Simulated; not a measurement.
# ThS in the CsCl-type structure

Method: PBE, scalar-relativistic; no spin polarisation; PAW, 420 eV, 10×10×10 k-mesh, Gaussian smearing of 0.05 eV. The datasets are the program's generated set soft_2.

```
CELL_PARAMETERS angstrom
3.53515 0.00000 0.00000
0.00000 3.53515 0.00000
0.00000 0.00000 3.53515
ATOMIC_POSITIONS crystal
Th 0.00000 0.00000 0.00000
S 0.50000 0.50000 0.50000
```

The start was a prototype's sites filled with these elements. The Crystallography Open Database lists the compound in space group Fm-3m (rock salt), so this is a trial structure.

Which orbitals carry the states at the Fermi level, and how many states are there?

Within 0.1 eV of it: Th 6d 46 %, Th 5f 42 %, Th 7s 8 % (shares among the projected shells). The density of states at the Fermi level is about 1 states/eV per cell, averaged over 0.3 eV.

Density of states (tetrahedra, averaged over 0.5 eV; states/eV per cell of 2 atoms; energy in eV from the Fermi level; projections on Löwdin-orthogonalised atomic orbitals, summed over sites):

```csv
E,total,Th 5f,Th 6d,S 3p,Th 7s,S 3s
-7.10,0.1,0.0,0.0,0.1,0.0,0.0
-6.60,0.8,0.0,0.2,0.4,0.1,0.0
-6.10,1.9,0.0,0.4,1.1,0.1,0.0
-5.60,2.1,0.1,0.4,1.4,0.1,0.0
-5.10,1.4,0.1,0.3,1.0,0.0,0.0
-4.60,1.8,0.1,0.3,1.3,0.0,0.0
-4.10,2.6,0.1,0.4,2.0,0.0,0.0
-3.60,1.3,0.1,0.1,1.0,0.0,0.0
-3.10,0.0,0.0,0.0,0.0,0.0,0.0
-2.60,0.0,0.0,0.0,0.0,0.0,0.0
-2.10,0.2,0.0,0.2,0.0,0.0,0.0
-1.60,0.5,0.0,0.4,0.0,0.0,0.0
-1.10,1.1,0.1,0.9,0.0,0.0,0.0
-0.60,1.4,0.2,1.0,0.1,0.1,0.0
-0.10,1.0,0.4,0.5,0.0,0.1,0.0
0.40,2.5,1.5,0.6,0.1,0.1,0.0
0.90,5.1,3.6,1.0,0.1,0.1,0.1
1.40,8.3,6.4,1.3,0.2,0.0,0.1
1.90,5.4,4.6,0.4,0.2,0.0,0.1
2.40,7.0,5.9,0.6,0.2,0.1,0.1
2.90,4.2,2.3,1.3,0.2,0.1,0.2
3.40,2.3,0.8,1.0,0.2,0.1,0.1
3.90,1.7,0.4,0.9,0.2,0.0,0.0
```

A formal count (Th⁴⁺, S²⁻) leaves 2 electrons a formula unit beyond the anions' closed shells. They go into the bands above the anion p states, which fits the metal found.

Spin–orbit coupling, which matters for such heavy elements, is left out.

Timing: the PBE single point behind this (2 atoms in its input) took 26 s on 2 threads (processor not recorded). The command was `dft run input.yaml --threads 2 --pin off --max-ram 2662MiB --backend cpu --events-out ev --progress --plain --runs-dir out`. The program was a development build.
